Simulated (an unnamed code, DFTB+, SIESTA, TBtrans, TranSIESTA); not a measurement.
# Transport through diisocyanobenzene between two Au chains (relaxed at zero bias, lead layers held)

A study of how the conductance of diisocyanobenzene between two Au chains (relaxed at zero bias, lead layers held) changes with the level of theory. The current runs along the third cell vector; the first and last atoms are layers of the leads.

Calculated with SIESTA 5.4.2, the unnamed code, TranSIESTA 5.4.2, TBtrans 5.4.2 and DFTB+ 25.1; PBE, numerical atomic orbitals (DZP), PseudoDojo norm-conserving files converted to PSML; other levels are named step by step, in the first sound run; inputs show where later runs differ.

## Step 1: Starting point

The cell holds 24 atoms: 10 Au, 8 C, 2 N and 4 H. Its edges and angles: a = 10.816 Å, b = 9.000 Å, c = 35.396 Å, α = 90.0°, β = 90.0°, γ = 90.0°. Regions: left electrode layer, 3 atoms (3 Au); scattering region, 18 atoms (4 Au, 8 C, 2 N and 4 H); right electrode layer, 3 atoms (3 Au). Vacuum lies along a and b. The structure's axis is c.

## Step 2: Relaxing the channel

The cell was put together by a script, and a conductance hangs on how the channel binds, so the channel relaxes first, in a cell of fixed length. The input lists the atoms that are held; the electrode layers are among them, since they must match the electrode run.

RELAX.fdf

```
SystemLabel RELAX
NumberOfAtoms 24
NumberOfSpecies 4
%block ChemicalSpeciesLabel
  1 79 Au
  2 6 C
  3 7 N
  4 1 H
%endblock ChemicalSpeciesLabel
LatticeConstant 1.0 Ang
%block LatticeVectors
  10.816016 0.000000 0.000000
  0.000000 9.000000 0.000000
  0.000000 0.000000 35.395723
%endblock LatticeVectors
AtomicCoordinatesFormat Ang
%block AtomicCoordinatesAndAtomicSpecies
  5.408008 4.500000 1.300000 1
  5.408008 4.500000 3.900000 1
  5.408008 4.500000 6.500000 1
  5.408008 4.500000 9.100000 1
  5.408008 4.500000 11.700000 1
  5.408008 4.499999 13.760000 2
  5.408008 4.499999 14.931783 3
  5.408010 4.500000 16.320056 2
  3.250005 4.499994 16.451431 4
  7.566016 4.500007 16.451431 4
  6.627686 4.500000 17.000323 2
  4.188334 4.499999 17.000325 2
  6.627686 4.499994 18.395400 2
  4.188335 4.500000 18.395402 2
  7.566015 4.499995 18.944295 4
  3.250007 4.500005 18.944298 4
  5.408011 4.499996 19.075668 2
  5.408013 4.499998 20.463941 3
  5.408011 4.499999 21.635723 2
  5.408008 4.500000 23.695723 1
  5.408008 4.500000 26.295723 1
  5.408008 4.500000 28.895723 1
  5.408008 4.500000 31.495723 1
  5.408008 4.500000 34.095723 1
%endblock AtomicCoordinatesAndAtomicSpecies
XC.Functional GGA
XC.Authors PBE
PAO.BasisSize DZP
PAO.EnergyShift 0.01 Ry
PAO.SplitNorm 0.15
Mesh.Cutoff 300 Ry
ElectronicTemperature 800 K
Spin non-polarized
MaxSCFIterations 100
SCF.MustConverge false
SCF.DM.Tolerance 0.0002
SCF.H.Tolerance 0.002 eV
SCF.Mixer.Method Pulay
SCF.Mixer.Weight 0.1
SCF.Mixer.History 10
WriteMullikenPop 1
%block kgrid.MonkhorstPack
  1 0 0 0.0
  0 1 0 0.0
  0 0 3 0.0
%endblock kgrid.MonkhorstPack
MD.TypeOfRun Broyden
MD.Steps 40
MD.MaxForceTol 0.05 eV/Ang
MD.MaxDispl 0.15 Ang
Geometry.Must.Converge false
WriteForces true
WriteMDXmol true
%block Geometry.Constraints
  atom [1 -- 3]
  atom [22 -- 24]
%endblock Geometry.Constraints
```

The run is started by

```
$ OMP_NUM_THREADS=1 mpirun -n 2 siesta RELAX.fdf > relax.out
```

What it wrote:

```text
[set-up: chosen lines alone; mixer, timer, moment and ruler lines and repeats of a warning are left out throughout]
                           *  WELCOME TO SIESTA  *
reinit: Reading from file RELAX.fdf
reinit: System Label: RELAX
Semicore shell(s) with  8 electrons included in the valence for Au
%block PAO.Basis                 # Define Basis set
# WARNING: This information might be incomplete!
Au                    5                    # Species label, number of l-shells
 n=5   0   1                         # n, l, Nzeta
   2.437
   1.000
 n=6   0   2                         # n, l, Nzeta
   6.130      4.444
   1.000      1.000
 n=5   1   1                         # n, l, Nzeta
   2.867
   1.000
 n=6   1   1                         # n, l, Nzeta
   6.130
   1.000
 n=5   2   2                         # n, l, Nzeta
   4.668      3.122
   1.000      1.000
C                     2                    # Species label, number of l-shells
 n=2   0   2                         # n, l, Nzeta
   4.484      3.048
   1.000      1.000
 n=2   1   2 P   1                   # n, l, Nzeta, Polarization, NzetaPol
   5.436      3.692
   1.000      1.000
N                     2                    # Species label, number of l-shells
 n=2   0   2                         # n, l, Nzeta
   3.944      2.617
   1.000      1.000
 n=2   1   2 P   1                   # n, l, Nzeta, Polarization, NzetaPol
   4.781      3.167
   1.000      1.000
H                     1                    # Species label, number of l-shells
 n=1   0   2 P   1                   # n, l, Nzeta, Polarization, NzetaPol
   5.233      3.529
   1.000      1.000
%endblock PAO.Basis
siesta: System type = chain
initatomlists: Number of atoms, orbitals, and projectors:     24   340   350
redata: Spin configuration                          = none
redata: Mesh Cutoff                                 =   300.0000 Ry
redata: Max. number of SCF Iter                     =      100
Total number of electrons:   236.000000
siesta: k-grid: Number of k-points = 2
  [ 1 -- 3 ]
  [ 22 -- 24 ]
                        Begin Broyden opt. move =      0
Attempting to read DM from file... Failed...
InitMesh: MESH = 120 x 96 x 384 = 4423680
InitMesh: Mesh cutoff (required, used) =   300.000   314.456 Ry
[...]
iscf     Eharris(eV)        E_KS(eV)     FreeEng(eV)     dDmax    Ef(eV) dHmax(eV)
   scf:    1   -41347.794974   -41929.915397   -41930.111096  2.860286 -1.692840 49.637232
   scf:    2   -41810.278770   -42106.431660   -42106.882980  1.178737 -3.261981 39.201217
   scf:    3   -42223.429027   -42208.782896   -42208.994916  0.535830 -3.753386  8.693372
   scf:    4   -42216.450555   -42213.490814   -42213.762857  0.244877 -4.202307  6.567568
   scf:    5   -42224.008300   -42220.667969   -42220.822676  0.847063 -4.687262  3.848200
   scf:    6   -42221.873310   -42221.364458   -42221.453313  0.156109 -4.714604  2.619438
   scf:    7   -42222.008422   -42221.715685   -42221.812737  0.055773 -4.623562  1.851145
   scf:    8   -42222.069992   -42221.967327   -42222.110174  0.066607 -4.411279  0.639828
   scf:    9   -42221.845327   -42221.955078   -42222.114538  0.060879 -4.326269  0.886925
   scf:   10   -42222.040614   -42222.013933   -42222.156502  0.023124 -4.346668  0.242290
   scf:   11   -42222.001215   -42222.008507   -42222.159057  0.016764 -4.333837  0.221803
   scf:   12   -42222.005570   -42222.007220   -42222.159890  0.007960 -4.330468  0.179296
[... 116 or more further cycles, with the geometry moves between them ...]
   scf:    1   -42222.540615   -42222.526182   -42222.658877  0.005644 -4.397355  0.097188
   scf:    2   -42222.275956   -42222.436596   -42222.594046  0.080364 -4.354316  1.191260
   scf:    3   -42222.551047   -42222.525201   -42222.659465  0.076775 -4.393495  0.027191
   scf:    4   -42222.524566   -42222.524906   -42222.659515  0.001939 -4.392381  0.008412
   scf:    5   -42222.524696   -42222.524804   -42222.659522  0.000726 -4.392037  0.005658
   scf:    6   -42222.524938   -42222.524872   -42222.659524  0.000189 -4.392082  0.001807
SCF Convergence by DM+H criterion
max |DM_out - DM_in|         :     0.0001887396
max |H_out - H_in|      (eV) :     0.0018067058
SCF cycle converged after 6 iterations
[...]
siesta: E_KS(eV) =           -42222.5249
[...]
Max    0.093143    constrained
[...]
Begin Broyden opt. move =     10
[...]
InitMesh: MESH = 120 x 96 x 384 = 4423680
InitMesh: Mesh cutoff (required, used) =   300.000   314.456 Ry
[...]
iscf     Eharris(eV)        E_KS(eV)     FreeEng(eV)     dDmax    Ef(eV) dHmax(eV)
   scf:    1   -42222.528053   -42222.525355   -42222.659476  0.002642 -4.393358  0.057445
   scf:    2   -42222.483849   -42222.509933   -42222.649846  0.035328 -4.382465  0.370124
   scf:    3   -42222.530579   -42222.525030   -42222.659594  0.033851 -4.392340  0.019571
   scf:    4   -42222.525006   -42222.525024   -42222.659612  0.001061 -4.392197  0.005595
   scf:    5   -42222.524924   -42222.524974   -42222.659614  0.000196 -4.392104  0.002379
   scf:    6   -42222.525019   -42222.524997   -42222.659615  0.000084 -4.392165  0.000804
SCF Convergence by DM+H criterion
max |DM_out - DM_in|         :     0.0000837694
max |H_out - H_in|      (eV) :     0.0008035561
SCF cycle converged after 6 iterations
[...]
siesta: E_KS(eV) =           -42222.5250
[...]
Max    0.022589    constrained
[...]
outcoor: Relaxed atomic coordinates (Ang):
[...]
siesta: Final energy (eV):
siesta:  Band Struct. =   -7054.791657
siesta:       Kinetic =   12944.074741
siesta:       Hartree =   34016.813126
siesta:         Edftu =       0.000000
siesta:       Eso     =       0.000000
siesta:    Ext. field =       0.000000
siesta:         Exch. =   -7289.650376
siesta:         Corr. =    -455.299772
siesta:     Bulk bias =       0.000000
siesta:   Exch.-corr. =   -7744.950148
siesta:  Ion-electron =  -82222.393010
siesta:       Ion-ion =     783.930295
siesta:       Ekinion =       0.000000
siesta: D3 dispersion =       0.000000
siesta:         Total =  -42222.524997
siesta:         Fermi =      -4.392165
siesta: Atomic forces (eV/Ang):
siesta:      1    0.000000    0.000000   -0.172419
siesta:      2   -0.000000   -0.000000    0.274896
siesta:      3   -0.000000   -0.000000    0.030267
siesta:      4    0.000000    0.000000    0.013449
siesta:      5   -0.000001   -0.000001    0.020416
siesta:      6    0.000001    0.000001    0.009197
siesta:      7    0.000002   -0.000000    0.011133
siesta:      8    0.000000   -0.000000   -0.001007
siesta:      9    0.009192    0.000006    0.012903
siesta:     10   -0.009194   -0.000008    0.012900
siesta:     11   -0.005959    0.000000   -0.001221
siesta:     12    0.005957    0.000001   -0.001222
siesta:     13   -0.006701    0.000005    0.001334
siesta:     14    0.006700   -0.000001    0.001335
siesta:     15   -0.009172    0.000003   -0.012947
siesta:     16    0.009173   -0.000007   -0.012950
siesta:     17   -0.000002    0.000003   -0.002824
siesta:     18   -0.000002    0.000001    0.005626
siesta:     19   -0.000001   -0.000001   -0.022589
siesta:     20    0.000002   -0.000001   -0.019916
siesta:     21   -0.000000    0.000000   -0.013640
siesta:     22    0.000000    0.000000   -0.030280
siesta:     23   -0.000000    0.000000   -0.274927
siesta:     24   -0.000000    0.000000    0.172462
siesta: ----------------------------------------
siesta:    Tot   -0.000006    0.000001   -0.000025
[...]
WARNING: BASIS_ENTHALPY and BASIS_HARRIS_ENTHALPY files are deprecated. They will be removed in future releases.
[...]
Mulliken Atomic Populations:
Atom #   charge [q] valence [e]  Species
     1    -0.010701   19.010701  Au
     2    -0.022648   19.022648  Au
     3     0.008047   18.991953  Au
     4    -0.134667   19.134667  Au
     5     0.101427   18.898573  Au
     6    -0.458707    4.458707  C
     7     0.602253    4.397747  N
     8    -0.092011    4.092011  C
     9    -0.207100    1.207100  H
    10    -0.207100    1.207100  H
    11     0.210602    3.789398  C
    12     0.210602    3.789398  C
    13     0.210597    3.789403  C
    14     0.210597    3.789403  C
    15    -0.207109    1.207109  H
    16    -0.207109    1.207109  H
    17    -0.092018    4.092018  C
    18     0.602090    4.397910  N
    19    -0.458577    4.458577  C
    20     0.101502   18.898498  Au
    21    -0.134654   19.134654  Au
    22     0.008042   18.991958  Au
    23    -0.022661   19.022661  Au
    24    -0.010699   19.010699  Au
--------------------
 Total    -0.000000
[...]
Job completed
Job completed
```

It took 3.6 min on 2 MPI ranks of Intel Xeon 6975P-C (Granite Rapids), shared host; peak memory 0.98 GiB.

The steps of the relaxation:

```tsv
step	energy less that of the first step (eV)
1	0.0000
2	1.1450
3	-0.3520
4	-0.4271
5	-0.4844
6	-0.5043
7	-0.5084
8	-0.5105
9	-0.5125
10	-0.5127
```

The atoms that moved most (Å):

```tsv
atom	dx	dy	dz	length
C19	0.000	0.000	0.083	0.083
C6	0.000	0.000	-0.082	0.082
Au4	0.000	0.000	0.081	0.081
Au21	0.000	0.000	-0.081	0.081
C17	0.000	0.000	0.049	0.049
C8	0.000	0.000	-0.049	0.049
N7	0.000	0.000	-0.048	0.048
N18	0.000	0.000	0.048	0.048
```

Numbers from this step:

| Quantity | Value |
| --- | --- |
| free energy | -42222.6596 eV |
| Fermi energy | -4.392 eV |
| orbitals | 340 |
| largest force component on a free atom | 0.02259 eV/Å |
| geometry steps | 11 |

The path lists 10 of the run's 11 geometries; the energy of the last one is missing from the table. From the first geometry to the last the energy changes by -0.513 eV.

(Part 1 of 5 ends here.)

[Logs are printed without paths, hosts, clocks, repeated set-up lines and the standing remarks that a program may print on its own settings, such as how far it seeks lower states.]

[Hosts, paths, dates, database ids (printed as entryN), source tags and the programs' standing remarks are cut or masked in the printed files.]

[The hand estimate by Mott's formula is printed only where it lies within 25 % of the full integral.]
